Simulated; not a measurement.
Level of theory: DFT PBE, scalar-relativistic, plane waves, PAW. All cells share a 420 eV cutoff and Γ-centred k meshes spaced about 0.3 Å⁻¹ or finer (0.25 for metals, 2π included). No spin polarisation.

These are static total energies at zero pressure.

Compare these two cells of AlMoW3, each relaxed at this level.

A.

```yaml
crystal:
  lattice:
    - [-1.61094, 1.61094, 7.63181]
    - [1.61094, -1.61094, 7.63181]
    - [1.61094, 1.61094, -7.63181]
  atoms:
    - { symbol: Al, position: [0.00064, 0.00064, 0.00000] }
    - { symbol: Mo, position: [0.60184, 0.60184, 0.00000] }
    - { symbol: W, position: [0.19530, 0.19530, 0.00000] }
    - { symbol: W, position: [0.39813, 0.39813, 0.00000] }
    - { symbol: W, position: [0.80410, 0.80410, 0.00000] }
```

B.

```yaml
crystal:
  lattice:
    - [-1.61692, 1.61692, 7.57374]
    - [1.61692, -1.61692, 7.57374]
    - [1.61692, 1.61692, -7.57374]
  atoms:
    - { symbol: Al, position: [0.00001, 0.00001, 0.00000] }
    - { symbol: Mo, position: [0.19507, 0.19507, 0.00000] }
    - { symbol: W, position: [0.60184, 0.60184, 0.00000] }
    - { symbol: W, position: [0.39857, 0.39857, 0.00000] }
    - { symbol: W, position: [0.80452, 0.80452, 0.00000] }
```

Question: Which placement of the atoms is lower in energy, and by how much?

Answer: A is lower, by 52 meV/atom. The two share one framework of sites and differ in which element sits where. A has space group I4mm (No. 107), 15.8 Å³/atom and no gap on its mesh; B has space group I4mm (No. 107), 15.8 Å³/atom and no gap. Counting all near atoms (those within 1.25 times the shortest distance at each site; a plus sign parts nearer from farther groups; a slash parts the counts of unlike sites), A has Al 14, Mo 8+6, W 14/8+6 and B has Al 14, Mo 14, W 14/8+6. In A, around Al lie 4 Mo at 2.75 Å, 4 W at 2.76 Å, 2 W at 2.97–3.00 Å and 4 Al at 3.22 Å; around Mo lie 4 W at 2.69 Å, 4 Al at 2.75 Å, 2 W at 3.09–3.11 Å and 4 Mo at 3.22 Å; around W on its first site lie 4 Mo at 2.69 Å, 4 W at 2.82 Å, 1 Al at 2.97 Å and 5 W at 3.10–3.22 Å; 2 more sites not described. In B, around Al lie 8 W at 2.76 Å, 1 Mo at 2.95 Å, 1 W at 2.96 Å and 4 Al at 3.23 Å; Mo has 8 W at 2.69–2.82 Å, 1 Al at 2.95 Å, 1 W at 3.08 Å and 4 Mo at 3.23 Å; W on its first site has 4 Mo at 2.69 Å, 4 Al at 2.76 Å and 6 W at 3.07–3.23 Å; 2 more sites not described. Both come from invented guesses. The lowest form computed isn't among them: it has space group R3m (No. 160), 15.8 Å³/atom and lies 57 meV/atom below the best shown.

These runs have no spin–orbit coupling, which can matter for W.

Wall-clock times, where recorded: PBE cell relaxation (6 runs, 5 atoms), 27 s to 6.3 min each on one thread; PBE phonon run, 11 min on 3 threads. They ran on Intel Xeon Platinum 8259CL (Skylake/Cascade Lake). Launch command of the longest: `dft run input.yaml --threads 3 --pin off --max-ram 7680MiB --backend cpu --events-out ev --progress --plain --runs-dir out`. This isn't a like-for-like benchmark. The hosts were shared, and the program was a development build.
